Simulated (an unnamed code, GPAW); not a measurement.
YN: PBE in single-zeta orbitals, run from Python

These are simulated results from GPAW 26.7.0, not measurements. The cell was built from a prototype and was relaxed with r2SCAN in plane waves (unnamed code). It may be hypothetical. It is a single sheet, repeated along a and b, with vacuum along c. All runs are without spin polarisation.

In-plane lattice: a = 3.795 Å, b = 3.795 Å, γ = 120.0°; thickness between the outer nuclei 0.00 Å. Around Y lie 3 N at 2.19 Å; around N lie 3 Y at 2.19 Å.

The basis is minimal: single zeta, one radial function for each shell that the log's basis lists. It describes the filled bands fairly and the empty ones poorly.

The script, run.py:

```python
import json
from ase import Atoms
from gpaw import GPAW, PW, FermiDirac

atoms = Atoms(['Y', 'N'],
              cell=[[3.79538183, 0.0, 0.0], [-1.89769091, 3.28689708, 0.0], [0.0, 0.0, 24.6]],
              scaled_positions=[[0.333333333, 0.666666667, 0.333333333], [0.666666667, 0.333333333, 0.333333333]],
              pbc=True)
calc = GPAW(mode='lcao', basis='sz(dzp)', h=0.2, xc='PBE', kpts={'size': (6, 6, 1), 'gamma': True},
            occupations=FermiDirac(0.02), maxiter=100, legacy_gpaw=True, txt='gpaw.txt')
atoms.calc = calc
res = {'energy': atoms.get_potential_energy(force_consistent=True)}
res['electrons'] = calc.get_number_of_electrons()
res['k'] = calc.get_ibz_k_points().tolist()
res['levels'] = [calc.get_eigenvalues(kpt=i).tolist() for i in range(len(res['k']))]
points = [[0.0, 0.0, 0.0], [0.5, 0.0, 0.0], [0.333333, 0.333333, 0.0], [0.25, 0.375, 0.0]]
bands = calc.fixed_density(kpts=points, symmetry='off', txt='bands.txt')
res['points'] = [bands.get_eigenvalues(kpt=i).tolist() for i in range(len(points))]
json.dump(res, open('results.json', 'w'))
print('free energy (eV):', round(res['energy'], 5))
```

Command: `python run.py`.

The log gpaw.txt, trimmed of paths, versions and times, then the last line on the terminal. An iter line gives the energy in eV and the logarithms of the changes of orbitals (plane waves alone) and density (c: converged):

```
___ ___ ___ _ _ _
 |   |   |_  | | | |

 | | | | | . | | | |

 |__ |  _|___|_____|  26.7.0
 |___|_|

Input parameters:
  basis: sz(dzp)
  h: 0.2
  kpts: {gamma: True,
         size: (6, 6, 1)}
  maxiter: 100
  mode: lcao
  occupations: {fixmagmom: False,
                name: fermi-dirac,
                width: 0.02}
  xc: PBE

System changes: positions, numbers, cell, pbc, initial_charges, initial_magmoms

Initialize ...

species:
  Y:
    name:    Yttrium
    Z:       39.0
    valence: 11
    core:    28
    charge:  0.0  # [|e|]
    compensation charges:
      type: gauss
      rc: 0.40  # [Å]
      lmax: 2
    cutoffs:
      filter: 2.39  # [Å]
      core: 1.70  # [Å]
    projectors
    | kind |    occ | energy [eV] | rcut [Å] |

    |------|--------|-------------|----------|

    |   4s |  2.000 |     -47.973 |    1.328 |

    |   5s |  2.000 |      -4.101 |    1.328 |

    |   4p |  6.000 |     -27.921 |    1.318 |

    |   5p |  0.000 |      -1.441 |    1.318 |

    |   4d |  1.000 |      -2.517 |    1.286 |

    |    d |        |      24.695 |    1.286 |

    LCAO basis set for Y:
      Name: sz(dzp)
      Number of radial functions: 5
      Number of spherical harmonics: 13
        l=0, rc=4.0469 Bohr: 4s-sz confined orbital
        l=0, rc=10.5938 Bohr: 5s-sz confined orbital
        l=1, rc=4.7344 Bohr: 4p-sz confined orbital
        l=1, rc=13.8750 Bohr: 5p-sz confined orbital
        l=2, rc=8.9531 Bohr: 4d-sz confined orbital
      Number of RI-basis functions 0

  N:
    name:    Nitrogen
    Z:       7.0
    valence: 5
    core:    2
    charge:  0.0  # [|e|]
    compensation charges:
      type: gauss
      rc: 0.18  # [Å]
      lmax: 2
    cutoffs:
      filter: 1.11  # [Å]
      core: 0.96  # [Å]
    projectors
    | kind |    occ | energy [eV] | rcut [Å] |

    |------|--------|-------------|----------|

    |   2s |  2.000 |     -18.583 |    0.603 |

    |   2p |  3.000 |      -7.089 |    0.529 |

    |    s |        |       8.629 |    0.603 |

    |    p |        |      20.123 |    0.529 |

    |    d |        |       0.000 |    0.577 |

    LCAO basis set for N:
      Name: sz(dzp)
      Number of radial functions: 2
      Number of spherical harmonics: 4
        l=0, rc=4.8594 Bohr: 2s-sz confined orbital
        l=1, rc=6.0625 Bohr: 2p-sz confined orbital
      Number of RI-basis functions 0

Reference energy: -93573.105437  # eV

Spin-paired calculation

Convergence criteria:
 Maximum [total energy] change in last 3 cyles: 0.0005 eV / valence electron
 Maximum integral of absolute [dens]ity change: 0.0001 electrons / valence electron
 Maximum integral of absolute [eigenst]ate change: 4e-08 eV^2 / valence electron
 Maximum number of scf [iter]ations: 100
 (Square brackets indicate name in SCF output, whereas a 'c' in
 the SCF output indicates the quantity has converged.)

Symmetries present (total): 2

  ( 1  1  0)  ( 1  0  0)
  ( 0 -1  0)  ( 0  1  0)
  ( 0  0  1)  ( 0  0  1)

36 k-points: 6 x 6 x 1 Monkhorst-Pack grid + [1/12,1/12,0.000000]
13 k-points in the irreducible part of the Brillouin zone
       k-points in crystal coordinates                weights
   0:     0.00000000    0.00000000    0.00000000          1/36
   1:     0.16666667   -0.33333333    0.00000000          2/36
   2:     0.16666667   -0.16666667    0.00000000          4/36
   3:     0.16666667    0.00000000    0.00000000          2/36
   4:     0.33333333   -0.33333333    0.00000000          4/36
   5:     0.33333333   -0.16666667    0.00000000          4/36
   6:     0.33333333    0.00000000    0.00000000          2/36
   7:     0.33333333    0.33333333    0.00000000          2/36
   8:     0.33333333    0.50000000    0.00000000          4/36
   9:     0.50000000    0.00000000    0.00000000          1/36
          ...
  12:     0.50000000    0.50000000    0.00000000          2/36

Wave functions: LCAO
  Diagonalizer: Serial LAPACK
  Atomic Correction: dense with blas
  Data-type: complex

Occupation numbers: Fermi-Dirac:
  width: 0.0200  # eV

Eigensolver
   LCAO using direct dense diagonalizer

Densities:
  Coarse grid: 16*16*124 grid
  Fine grid: 32*32*248 grid
  Total Charge: 0.000000

Density mixing:
  Method: separate
  Backend: msr1
  Linear mixing parameter: 0.05
  old densities: 10
  Width of damping distribution: 1.1
  Damping of long wavelength oscillations: 20

Hamiltonian:
  XC and Coulomb potentials evaluated on a 32*32*248 grid
  Using the PBE Exchange-Correlation functional
  Interpolation: tri-quintic (5. degree polynomial)
  Poisson solver: FastPoissonSolver using
    Stencil: 8*3+1=25 point O(h^6) finite-difference Laplacian
    FFT axes: [np.int64(0), np.int64(1), np.int64(2)]
    FST axes: []

XC parameters: PBE with 2 nearest neighbor stencil

Total number of cores used: 1

Number of atoms: 2
Number of atomic orbitals: 17
Number of bands in calculation: 14
Number of valence electrons: 16
Bands to converge: occupied
Positions:
   0 Y      0.000000    2.191265    8.200000    ( 0.0000,  0.0000,  0.0000)
   1 N      1.897691    1.095632    8.200000    ( 0.0000,  0.0000,  0.0000)

Unit cell:
           periodic     x           y           z      points  spacing
  1. axis:    yes    3.795382    0.000000    0.000000    16     0.2054
  2. axis:    yes   -1.897691    3.286897    0.000000    16     0.2054
  3. axis:    yes    0.000000    0.000000   24.600000   124     0.1984

  Lengths:   3.795382   3.795382  24.600000
  Angles:   90.000000  90.000000 120.000000

Effective grid spacing dv^(1/3) = 0.2130

iter:   1   -17.043899        c
iter:   2   -15.908021        c -0.75
iter:   3   -13.480071        c -0.81
iter:   4   -13.368788        c -1.28
iter:   5   -13.351351        c -1.45
iter:   6   -13.331516        c -1.84
iter:   7   -13.331301        c -2.63
iter:   8   -13.330999c       c -2.76
iter:   9   -13.330997c       c -3.79
iter:  10   -13.330996c       c -4.24c

Converged after 10 iterations.

Energy contributions relative to reference atoms: (reference = -93573.105437)

Kinetic:        +18.686396
Potential:      -18.105241
External:        +0.000000
XC:             -14.615765
Entropy (-ST):   -0.000000
Local:           +0.703614
SIC:             +0.000000
--------------------------
Free energy:    -13.330996
Extrapolated:   -13.330996

Showing only first 2 kpts
 Kpt  Band  Eigenvalues  Occupancy
  0     6     -4.16779    2.00000
  0     7     -3.07513    2.00000
  0     8     -0.98311    0.00000
  0     9      1.58579    0.00000

  1     6     -3.41318    2.00000
  1     7     -3.14962    2.00000
  1     8     -0.13742    0.00000
  1     9      1.47504    0.00000

Fermi level: -1.38367

Gap: 1.271 eV
Transition (v -> c):
  (s=0, k=7, n=7, [0.33, 0.33, 0.00]) -> (s=0, k=0, n=8, [0.00, 0.00, 0.00])
Direct/indirect transitions are different
Direct gap: 2.092 eV
Transition at: (s=0, k=0, n=7, [0.00, 0.00, 0.00])

free energy (eV): -13.331
```

The gap in the log is over the mesh alone; results.json adds the listed points. PBE in single-zeta orbitals gives a gap of 1.26 eV. On the same cell, plane-wave PBE (unnamed code, 12×12×1 k points and the special points) gives a gap of 0.80 eV and r2SCAN a gap of 1.14 eV; on shared hosts these took about 22 and 53 core-seconds on the 2-atom cell. Semilocal gaps usually lie below measured ones.
